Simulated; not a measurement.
209Bi NMR of the central transition in BaBiO₃

Cell: a COD entry, ions relaxed with PBE at fixed cell.

```cif
data_BaBiO3
_symmetry_space_group_name_H-M 'C2/m'
_symmetry_Int_Tables_number 12
_cell_length_a 10.6206
_cell_length_b 6.1322
_cell_length_c 6.1851
_cell_angle_alpha 90.000
_cell_angle_beta 125.388
_cell_angle_gamma 90.000
loop_
_atom_site_label
_atom_site_type_symbol
_atom_site_symmetry_multiplicity
_atom_site_Wyckoff_symbol
_atom_site_fract_x
_atom_site_fract_y
_atom_site_fract_z
Ba Ba 4 i 0.2493 0.0000 0.7411
Bi3 Bi 2 a 0.0000 0.0000 0.0000
Bi4 Bi 2 d 0.5000 0.0000 0.5000
O5 O 4 i 0.2593 0.0000 0.1786
O7 O 8 j 0.4550 0.7564 0.6949
```

One atom of each set is listed; the run and its k-mesh use a cell of 10 atoms with edges of 6.13, 6.13, 6.19 Å.

All values are calculated (DFT, LDA, plane waves and PAW, scalar-relativistic, 420 eV cutoff, Γ-centred 9×9×9 k-points, Fermi–Dirac smearing 0.05 eV), not measured.

209Bi has I = 9/2 and Q = -516.0 mb (Pyykkö 2018); at 35.2 T its Larmor frequency is ν₀ = 245.1 MHz (from the bare nuclear moment; shielding lowers the observed one by a per cent or two). Only the quadrupole interaction is simulated: positions count from each site's isotropic chemical shift, and J coupling is left out, as are shift anisotropy and dipolar coupling, which fast spinning averages.

**Question.** Give C_Q, η, the quadrupolar product P_Q = |C_Q|(1 + η²/3)^½, the second-order isotropic shift and the breadth of the pattern (fast magic-angle spinning) for each Bi site.

**Answer.** 

```csv
site,first shell,C_Q (MHz),η,P_Q (MHz),δ_QIS (ppm),breadth (kHz)
Bi3,6 O at 2.28–2.30 Å,24.5,0.30,24.8,-14.2,8.00
Bi4,6 O at 2.14–2.15 Å,20.3,0.03,20.3,-9.53,5.06
```

δ_QIS = −(ν_Q²/30ν₀²)[I(I+1) − 3/4](1 + η²/3) × 10⁶ ppm with ν_Q = 3|C_Q|/[2I(2I−1)]; it falls as 1/B₀² in ppm, and the breadth as 1/B₀ in kHz.

Spin–orbit coupling is left out, which by the program's warning shifts gradients at and beside heavy atoms such as Bi by some per cent, and by up to a factor of two. Newer work puts Q(²⁰⁹Bi) near −420 mb, which would lower these couplings by about a fifth. With a gap of 0.14 eV under a smearing of 0.05 eV the band edges are partly filled, so small gradients can hang on the smearing and the k-mesh.

Cost: the run behind this (10 atoms in its input) took 18 s of wall time on 4 threads of Intel Xeon 6975P-C (Granite Rapids), with a peak memory of 1.5 GiB. Launch command: `dft run input.yaml --threads 4 --pin off --max-ram 10240MiB --backend cpu --events-out ev --progress --plain --runs-dir out`. The host was shared with other jobs. The program was a development build.
